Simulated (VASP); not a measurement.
**A VASP 6.6.1 single-point calculation on AgBr**

INCAR

```
GGA = PE
NBANDS = 16
LCHARG = .FALSE.
LREAL = .FALSE.
LWAVE = .FALSE.
EDIFF = 1E-7
ISIF = 2
SIGMA = 0.02
PREC = Accurate
LASPH = .TRUE.
NSW = 0
ISMEAR = -1
IBRION = -1
ENCUT = 520
NELM = 100
```

KPOINTS

```
KPOINTS created by Atomic Simulation Environment
0
Gamma
8 8 8
0 0 0
```

POSCAR

```
Ag Br
 1.0000000000000000
     0.0000000000000000    2.9361243562000001    2.9361243562000001
     2.9361243562000001    0.0000000000000000    2.9361243562000001
     2.9361243562000001    2.9361243562000001    0.0000000000000000
 Ag  Br
   1   1
Cartesian
  0.0000000000000000  0.0000000000000000  0.0000000000000000
  2.9361243562000001  2.9361243562000001  2.9361243562000001
```

The recommended PBE PAW datasets give the neutral cell 18 valence electrons.

Command

```
mpirun -np 1 vasp_std
```

OSZICAR

```
N       E                     dE             d eps       ncg     rms          rms(c)
DAV:   1     0.984544858207E+02    0.98454E+02   -0.82881E+03   936   0.990E+02
DAV:   2    -0.148158755549E+01   -0.99936E+02   -0.92428E+02  1160   0.214E+02
DAV:   3    -0.510218528693E+01   -0.36206E+01   -0.36134E+01  1144   0.424E+01
DAV:   4    -0.512247402726E+01   -0.20289E-01   -0.20288E-01  1128   0.342E+00
DAV:   5    -0.512268261614E+01   -0.20859E-03   -0.20859E-03  1168   0.337E-01    0.494E+00
DAV:   6    -0.500284658329E+01    0.11984E+00   -0.18101E-01  1160   0.597E+00    0.328E+00
DAV:   7    -0.499841432569E+01    0.44323E-02   -0.63614E-02  1024   0.166E+00    0.143E+00
DAV:   8    -0.499849660485E+01   -0.82279E-04   -0.44176E-03  1080   0.662E-01    0.262E-01
DAV:   9    -0.499855911872E+01   -0.62514E-04   -0.49764E-04  1104   0.251E-01    0.368E-02
DAV:  10    -0.499858804588E+01   -0.28927E-04   -0.48493E-05  1168   0.880E-02    0.231E-02
DAV:  11    -0.499859466273E+01   -0.66168E-05   -0.14177E-05  1056   0.295E-02    0.619E-03
DAV:  12    -0.499859444436E+01    0.21837E-06   -0.10930E-06  1120   0.922E-03    0.234E-03
DAV:  13    -0.499859441581E+01    0.28555E-07   -0.18784E-07  1072   0.346E-03
   1 F= -.49985944E+01 E0= -.49985944E+01  d E =-.278987E-09
```

Standard output (part)

```
POSCAR found type information on POSCAR AgBr
 POSCAR found :  2 types and       2 ions
 LDA part: xc-table for (Slater+PW92), standard interpolation
 POSCAR, INCAR and KPOINTS ok, starting setup
 WAVECAR not read
 entering main loop
```

From OUTCAR

```
k-points           NKPTS =     29   k-points in BZ     NKDIM =     29   number of bands    NBANDS=     16

   NELECT =      18.0000    total number of electrons

   dimension x,y,z NGX =    32 NGY =   32 NGZ =   32
   dimension x,y,z NGXF=    64 NGYF=   64 NGZF=   64

  energy-cutoff  :      520.00
  volume of cell :       50.62
      direct lattice vectors                 reciprocal lattice vectors
     0.000000000  2.936124356  2.936124356    -0.170292515  0.170292515  0.170292515
     2.936124356  0.000000000  2.936124356     0.170292515 -0.170292515  0.170292515
     2.936124356  2.936124356  0.000000000     0.170292515  0.170292515 -0.170292515

 k-points in reciprocal lattice and weights: KPOINTS created by Atomic Simulation Env
   0.00000000  0.00000000  0.00000000       0.002
   0.12500000  0.00000000  0.00000000       0.016
   0.25000000  0.00000000  0.00000000       0.016
   0.37500000  0.00000000  0.00000000       0.016
   0.50000000  0.00000000  0.00000000       0.008
   0.12500000  0.12500000  0.00000000       0.012
   0.25000000  0.12500000  0.00000000       0.047
   0.37500000  0.12500000  0.00000000       0.047
   ...

 E-fermi :   3.1836

 k-point     1 :       0.0000    0.0000    0.0000
  band No.  band energies     occupation
      1     -11.8457      2.00000
      2       0.2865      2.00000
      3       0.2865      2.00000
      4       0.2870      2.00000
      5       0.2870      2.00000
      6       0.2870      2.00000
      7       1.1187      2.00000
      8       1.1187      2.00000
      9       1.1187      2.00000
     10       3.5075      0.00000
     11      12.7442      0.00000
     12      12.7442      0.00000
     13      12.7442      0.00000
     14      14.0947      0.00000
     15      14.3190      0.00000
     16      14.3190      0.00000

 k-point     2 :       0.1250    0.0000    0.0000
  band No.  band energies     occupation
      1     -11.7959      2.00000
      2      -0.0621      2.00000
      3      -0.0621      2.00000
      4      -0.0088      2.00000
      5       0.3231      2.00000
      6       0.3231      2.00000
      7       0.7683      2.00000
      8       1.5257      2.00000
      9       1.5257      2.00000
     10       4.3055      0.00000
     11      11.4331      0.00000
     12      12.3377      0.00000
     13      12.3377      0.00000
     14      13.6418      0.00000
     15      13.6418      0.00000
     16      14.0103      0.00000

 k-point     3 :       0.2500    0.0000    0.0000
  band No.  band energies     occupation
      1     -11.6711      2.00000
      2      -0.9060      2.00000
      3      -0.5245      2.00000
      4      -0.5245      2.00000
      5       0.4125      2.00000
      6       0.4125      2.00000
      7       0.7186      2.00000
      8       2.1400      2.00000
      9       2.1400      2.00000
     10       5.6200      0.00000
     11       9.9669      0.00000
     12      11.0617      0.00000
     13      11.0617      0.00000
     14      13.8329      0.00000
     15      14.1250      0.00000
     16      14.1250      0.00000

 ...

  Total       -0.2029755     -0.2029755     -0.2029755      0.0000000     -0.0000000      0.0000000
  in kB       -6.4239311     -6.4239311     -6.4239311      0.0000000     -0.0000000      0.0000000
  external PRESSURE =      -6.4239311 kB  Pullay stress =       0.0000000 kB

 POSITION                                       TOTAL-FORCE (eV/Angst)
 -----------------------------------------------------------------------------------
      0.00000      0.00000      0.00000        -0.000000     -0.000000     -0.000000
      2.93612      2.93612      2.93612         0.000000      0.000000      0.000000
 -----------------------------------------------------------------------------------
    total drift:                                0.000000     -0.000000     -0.000000

  FREE ENERGIE OF THE ION-ELECTRON SYSTEM (eV)
  ---------------------------------------------------
  free  energy   TOTEN  =        -4.9985944158 eV

  energy  without entropy=       -4.9985944155  energy(sigma->0) =       -4.99859442
```

It converged. Results: gap between bands v and c on the k mesh 0.69 eV; least direct gap on the k mesh 2.39 eV; pressure -0.6 GPa. Band v is the last that the valence electrons fill when counted band by band, and c is the next.

On sound settings PBE gives a gap of 0.69 eV on its mesh and a pressure of -0.6 GPa for the intended cell.

The run took about 8.1 s on one core of a shared host (Intel Xeon 6975P-C) and held 0.18 GiB at most.
